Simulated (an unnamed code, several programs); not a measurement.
LiTlS2, ordered on the zincblende lattice (R3m) with 4 atoms a cell, relaxed with r2SCAN in the unnamed code (plane waves, PAW): space group R3m (No. 160), trigonal; a = 4.062 Å, c = 20.060 Å in the conventional setting, 23.88 Å³ an atom. Li has 4 S at 2.40–2.55 Å; Tl has 4 S at 2.41–2.63 Å; S has 3 Li at 2.40 Å and 1 Tl at 2.41 Å; S has 1 Li at 2.55 Å and 3 Tl at 2.63 Å. The cell was then scaled with its shape and fractional coordinates held, which makes it stiffer than a relaxed compression. The calculation is spin-unpolarised, and the structure need not be a phase that has been made.

```csv
V (Å³/atom),E (meV/atom)
22.448,14.47
23.881,0.00
24.597,3.08
25.314,11.61
```

Question: Pass a cubic E = c₀ + c₁u + c₂u² + c₃u³, with u = V − 24.060 Å³, through these points.

Answer: c₀ = 0.20, c₁ = +2.232, c₂ = 6.088, c₃ = -0.4886 (meV and Å³).

Question: Where is the minimum, and what bulk modulus follows?

Answer: dE/du = 0 at u = -0.179, so V₀ = 23.88 Å³. B = V₀ d²E/dV² = 23.88 × (2c₂ + 6c₃u) = 23.88 × 12.702 = 303 meV/Å³, and 1 meV/Å³ is 0.16022 GPa: 49 GPa. A third-order Birch-Murnaghan fit to all five points gives 23.88 Å³ and 48 GPa.

Question: Predict the energy and the pressure at the withheld volume, 23.165 Å³.

Answer: With u = -0.895: E ≈ 3.43 meV and P = −dE/dV ≈ +1.58 GPa. The run gives 3.39 meV and, from its stress, +1.57 GPa.

Run times: 5 of the runs behind this (r2SCAN single point; inputs of 4 atoms) needed 8 to 9.9 s of wall time each (median 9.2 s), on 2 threads of Arm Neoverse V1. Launch command: `dft run input.yaml --threads 2 --pin off --max-ram 2764MiB --backend cpu --events-out ev --progress --plain --runs-dir out`. The hosts were shared with other jobs. The unnamed code was a development build.
